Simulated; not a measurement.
A trial form of GeCl2

Theory: DFT PBE+D3(BJ), scalar-relativistic, plane waves, PAW. Cutoff 420 eV, Gaussian smearing, Γ-centred meshes. Cell and atoms relax first on a coarse mesh and then on a converged one. In between, the cell is made exact in the group found at 0.06 Å. The steps can't lower the symmetry of their start. No spin polarisation.

A trial structure of GeCl2 was built thus: sheets of the GeI2 type stacked in turn (P6_3/mmc, No. 194) (elements of the layers in order: GeCl2 (GeI2 type), GeCl2 (GeI2 type)). A sheet's type names the database crystal that the layer was cut from.

Space group P6_3/mmc (No. 194). a = 3.540 Å, b = 3.540 Å, c = 11.760 Å, α = 90.00°, β = 90.00°, γ = 120.00°
```csv
atom,site,symmetry,x,y,z
Ge,2a,-3m.,0.0000,0.0000,0.0000
Cl,4f,3m.,0.6667,0.3333,0.1237
```

Energies over the elements count from the elements' standard structures at the same level (Cl₂ as a molecule), with no fitted energy shifts.

Question: What does it relax into?

Answer: The symmetry stays P6_3/mmc (No. 194). The volume per atom grows by 34.5 %, from 21.3 to 28.6 Å³. The shortest distance goes from 2.51 Å (Ge–Cl) to 2.69 Å (Ge–Cl). The energy falls by about 0.21 eV/atom (the start's value is from the coarse mesh). Conventional cell: a = 3.877 Å, c = 13.184 Å. Around Ge lie 6 Cl at 2.69 Å; Cl has 3 Ge at 2.69 Å.

```
Ge Cl
1.0
     3.87715    0.00000    0.00000
    -1.93858    3.35771    0.00000
     0.00000    0.00000   13.18368
Ge Cl
2 4
Direct
  0.00000 0.00000 0.00000
  0.00000 0.00000 0.50000
  0.66667 0.33333 0.11335
  0.33333 0.66667 0.88665
  0.66667 0.33333 0.38665
  0.33333 0.66667 0.61335
```

Question: Give its energy and gap.

Answer:

* Energy over the elements: −0.875 eV/atom
* Gap on the 9×9×2 mesh of the 6-atom cell: 2.57 eV

The last run used Gaussian smearing of 0.02 eV. Kohn–Sham gaps at this level usually fall short of measured ones. Symmetry constrained the relaxation, so the result can be a saddle point. Another cell of GeCl2 relaxed alike, in P1, lies 20 meV/atom lower, so this cell isn't the stable form at this level.

Wall times, where recorded: PBE+D3(BJ) single point (6 atoms), 1.2 s; PBE+D3(BJ) cell relaxation (3 runs, 6 to 12 atoms), 5.9 s to 1.7 min each. They ran on one thread of AMD EPYC 9R45 (Zen 5). Launch command: `dft run input.yaml --threads 1 --pin off --max-ram 2048MiB --backend cpu --events-out ev --progress --plain --runs-dir out`. Each time covers all that its run computed. The hosts were shared, and the program was a development build.
